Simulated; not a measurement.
Calculated ¹⁷O NMR of the central transition for SiO2 at a changed volume

Cell: a Materials Project structure (computed, not necessarily an observed phase), relaxed with PBE at fixed cell and then changed (volume scaled by 0.99).

```xyz
12
Lattice="4.9143 0.0000 0.0000 0.0000 8.1524 0.0000 -2.3701 0.0000 4.3893" Properties=species:S:1:pos:R:3 pbc="T T T"
Si    2.0019    7.6471    1.5118
Si    2.9699    4.5934    1.3625
Si    0.5422    3.5710    2.8775
Si   -0.4257    0.5172    3.0268
O     0.7961    7.6931    2.5935
O     2.4686    6.1201    1.3372
O    -0.7060    4.4864    2.3988
O     1.1109    4.1490    4.2809
O     1.7481    3.6169    1.7958
O     0.0756    2.0439    3.0521
O     3.2502    0.4102    1.9905
O     1.4333    0.0728    0.1084
```

Atoms are numbered from 1 in the order listed; like atoms form one site, named after its first atom.

Computed with an electronic-structure code: DFT, PBE, plane waves and PAW (field gradients read without the response of the frozen cores, which leaves them typically 4 to 6 % off), scalar-relativistic, 420 eV cutoff, Γ-centred 5×3×5 k-points, Fermi–Dirac smearing 0.02 eV.

¹⁷O has I = 5/2 and Q = -25.58 mb (Pyykkö 2018); at 7.05 T its Larmor frequency is ν₀ = 40.7 MHz. Only the quadrupole interaction is simulated: positions count from each site's isotropic chemical shift, and shift anisotropy, dipolar and J coupling are left out.

Problem. What does the ¹⁷O spectrum (static powder) show for each site?

Solution. 

```tsv
site	first shell	C_Q (MHz)	η	P_Q (MHz)	δ_QIS (ppm)	breadth (kHz)
O5	2 Si at 1.62 Å, angle 139°	-5.78	0.26	5.85	-124	31.5
O6	2 Si at 1.61 Å, angle 173°	-6.58	0.04	6.58	-157	34.4
O7	2 Si at 1.62 Å, angle 145°	-6.00	0.19	6.04	-132	32.4
O8	2 Si at 1.62 Å, angle 141°	-5.82	0.25	5.88	-125	31.7
```

δ_QIS = −(ν_Q²/30ν₀²)[I(I+1) − 3/4](1 + η²/3) × 10⁶ ppm with ν_Q = 3|C_Q|/[2I(2I−1)]; it falls as 1/B₀² in ppm, and the breadth as 1/B₀ in kHz.

At O5, O7 and O8 V_zz runs parallel to the line that joins its two neighbours (within 1°) in each case. At O6 V_zz points along the line of its two bonds (within 1°).

The run behind this (12 atoms in its input) took 15 s on one thread of Intel Xeon Platinum 8488C (Sapphire Rapids), with a peak memory of 0.5 GiB. The command was `dft run input.yaml --threads 1 --pin off --max-ram 3072MiB --backend cpu --events-out ev --progress --plain --runs-dir out`. The host was shared with other jobs. The program was a development build.
